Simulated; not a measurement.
Theory: DFT PBE, scalar-relativistic, plane waves, PAW, and for the lanthanide a 4f-in-core norm-conserving potential. All cells share a 770 eV cutoff and Γ-centred k meshes spaced at most about 0.3 Å⁻¹ (about 0.25 or finer for metals, 2π included). No spin polarisation.

These are static total energies at zero pressure.

Question: Which of these relaxed structures of ErSc₂Sb₃ is the lowest in energy?
A.

```
CELL_PARAMETERS angstrom
4.16160 0.00000 0.00000
0.00000 4.16160 0.00000
0.00000 0.00000 11.74497
ATOMIC_POSITIONS crystal
Er 0.50000 0.50000 0.00000
Sc 0.00000 0.00000 0.24445
Sc 0.00000 0.00000 0.75555
Sb 0.00000 0.00000 0.00000
Sb 0.50000 0.50000 0.73059
Sb 0.50000 0.50000 0.26941
```

B.

```
CELL_PARAMETERS angstrom
-2.11081 2.99561 6.32837
2.11081 -2.99561 6.32837
2.11081 2.99561 -6.32837
ATOMIC_POSITIONS crystal
Er 0.00000 0.50000 0.50000
Sc 0.66461 0.16461 0.50000
Sc 0.33539 0.83539 0.50000
Sb 0.17339 0.17339 0.00000
Sb 0.82661 0.82661 0.00000
Sb 0.50000 0.50000 0.00000
```

Answer: B. The other, A, lies 204 meV/atom higher. Forms: B Immm; A P4/mmm. Counting Sb atoms around Er and Sc (those within 1.25 times the shortest such distance or 1.15 times the sum of covalent radii, 1.27 where that leaves under three): B has Er 6, Sc 6; A has Er 6, Sc 5. Both come from invented guesses. The lowest form computed isn't among them: it has Er and Sc ordered on rock salt sites, space group P-3m1 (No. 164), 26.6 Å³/atom and lies 5 meV/atom below the best shown.

No dispersion correction is applied, so the spacing and binding between layers, chains or molecules are poorly described (P4/mmm), and this can change margins and order among such cells. Spin–orbit coupling, which can matter for Sb, is left out. Cells relaxed within their symmetry can be saddle points. Some types were kept out of the candidates beforehand, so the set may lack a known form.

The lanthanide is trivalent by construction, without f bands, f moments or other valences.
